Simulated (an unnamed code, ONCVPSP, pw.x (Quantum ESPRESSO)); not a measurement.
# platinum (Pt): does the ONCV potential hold in the solid?

- Element: platinum
- Generator: ONCVPSP 4.0.1.1 (patched build)
- Type: optimised norm-conserving Vanderbilt (ONCV)
- Functional: LDA (Perdew-Wang 92)
- Relativity: scalar-relativistic
- Frozen core: [Kr] 4d10 4f14
- Valence charge: 18
- Reference configuration: 5s2 5p6 5d9 6s1
- Partial waves: 5s+6s: rc 1.80 bohr, ncon 4, nbas 7, qcut 6.8 1/bohr, 2 projectors; 5p: rc 1.22 bohr, ncon 4, nbas 8, qcut 9.7 1/bohr, 1 projector; 5d: rc 1.95 bohr, ncon 4, nbas 9, qcut 9.5 1/bohr, 3 projectors, debl 1.6 Ha
- Local potential: polynomial inside 1.15 bohr (lpopt 4, dvloc0 2 Ha)
- Core correction: Teter function, fcfact 4.5, rcfact 1.35

Atomic tests: cutoffs needed: 39 Ha and 45 Ha (the cutoffs (Ha) at which the residual kinetic energy of the hardest occupied pseudo-wave falls to 1 and 0.1 mHa per electron); ghost test: no bound ghost flagged; no localised positive-energy state flagged; largest excitation error: -756 meV (all-electron minus pseudo) for 5s1 5p6 5d9 6s1, out of 4 test configurations.

Crystal test: bcc Pt in pw.x 7.5, no spin, 15³ k-points, Fermi–Dirac smearing 0.01 Ry, cutoffs 105/420 Ry. The lattice is a test structure that the element need not adopt, and mesh and smearing are coarse.

pw.x input:

```
&control
  calculation='scf', prefix='x', pseudo_dir='./', outdir='./tmp', tstress=.true., disk_io='none'
/
&system
  ibrav=0, nat=1, ntyp=1, ecutwfc=105, ecutrho=420, nbnd=17,
  occupations='smearing', smearing='fd', degauss=0.01
/
&electrons
  conv_thr=1e-09, mixing_beta=0.4, electron_maxstep=70
/
ATOMIC_SPECIES
Pt 1.0 Pt.UPF
CELL_PARAMETERS angstrom
  -1.55416845 1.55416845 1.55416845
  1.55416845 -1.55416845 1.55416845
  1.55416845 1.55416845 -1.55416845
ATOMIC_POSITIONS crystal
Pt 0.0000 0.0000 0.0000
K_POINTS automatic
15 15 15 0 0 0
```

```bash
pw.x < Pt.scf.in > Pt.scf.out
```

Q: How does the run end?

A: It converges; the pressure is -5.03 GPa against -1.65 GPa from all-electron LAPW.  The log shows:

```
     charge density cutoff     =     420.0000  Ry
     scf convergence threshold =      1.0E-09
     Exchange-correlation= SLA  PW   NOGX NOGC
     number of k points=   120  Fermi-Dirac smearing, width (Ry)=  0.0100
     iteration #  1     ecut=   105.00 Ry     beta= 0.40
     total energy              =    -258.31758914 Ry
     estimated scf accuracy    <       0.08173276 Ry
     iteration #  2     ecut=   105.00 Ry     beta= 0.40
     total energy              =    -258.32939252 Ry
     estimated scf accuracy    <       0.00284237 Ry
     iteration #  3     ecut=   105.00 Ry     beta= 0.40
     total energy              =    -258.32930902 Ry
     estimated scf accuracy    <       0.00062302 Ry
     iteration #  4     ecut=   105.00 Ry     beta= 0.40
     total energy              =    -258.32935784 Ry
     estimated scf accuracy    <       0.00000695 Ry
     iteration #  5     ecut=   105.00 Ry     beta= 0.40
     total energy              =    -258.32935928 Ry
     estimated scf accuracy    <       0.00000060 Ry
     iteration #  6     ecut=   105.00 Ry     beta= 0.40
     total energy              =    -258.32935933 Ry
     estimated scf accuracy    <       0.00000003 Ry
     iteration #  7     ecut=   105.00 Ry     beta= 0.40
     total energy              =    -258.32935933 Ry
     estimated scf accuracy    <          1.0E-09 Ry
     iteration #  8     ecut=   105.00 Ry     beta= 0.40
     the Fermi energy is    23.0362 ev
!    total energy              =    -258.32935933 Ry
     estimated scf accuracy    <          1.7E-11 Ry
     smearing contrib. (-TS)   =      -0.00402712 Ry
     The total energy is F=E-TS. E is the sum of the following terms:
     one-electron contribution =     -52.70174873 Ry
     hartree contribution      =      38.40517518 Ry
     xc contribution           =     -43.29150662 Ry
     ewald contribution        =    -200.73725205 Ry
     convergence has been achieved in   8 iterations
          total   stress  (Ry/bohr**3)                   (kbar)     P=      -50.33
     Message from routine punch:
     Nothing written, as per user request (disk_io='none')
```

Timing: one of the runs behind this, made with ONCVPSP, took 5.9 s of wall time on one thread of Arm Neoverse N1. Launch command: `oncvpsp.x < Pt.dat > Pt.out`. The machine was shared with other jobs, which can slow a run.
